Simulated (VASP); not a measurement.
Crystal: LiBr.

```
Li Br
1.0
     3.83946    0.00000    0.00000
    -1.91973    3.32507    0.00000
     0.00000    0.00000    6.42604
Li Br
2 2
Direct
  0.00000 0.00000 0.00000
  0.00000 0.00000 0.50000
  0.33333 0.66667 0.25000
  0.66667 0.33333 0.75000
```

The cell was built by a generator and needn't be a form met in nature.

Base run:

```yaml
Program: VASP 6.6.1
Functional: PBE
Potentials_or_basis: VASP PAW PBE potentials, release 64 (Li_sv, Br)
Cutoff: 520 eV
k_mesh: 6 × 6 × 4
Occupations: gaussian, width 0.01 eV
Spin: no spin polarisation
```

Its results: band gap on the k mesh 4.97 eV, direct.

Problem. The run is repeated on the same cell with these changes: functional from PBE to HSE06; k mesh from 6 × 6 × 4 to 6 × 6 × 2. What comes out?

Solution. Band gap on the k mesh 6.18 eV, direct.

Several settings changed at once, so the effect can't be laid on one alone.

Caveats: some runs use coarse meshes.

Wall time of the runs with 4 atoms in the input: PBE single point, 15 s; HSE06 single point, 11 min. They ran on one MPI rank of Intel Xeon 6975P-C (Granite Rapids). Launch command: `mpirun -np 1 vasp_std > vasp.out`. Each time covers all that its run computed. The hosts were shared, so the times are rough.
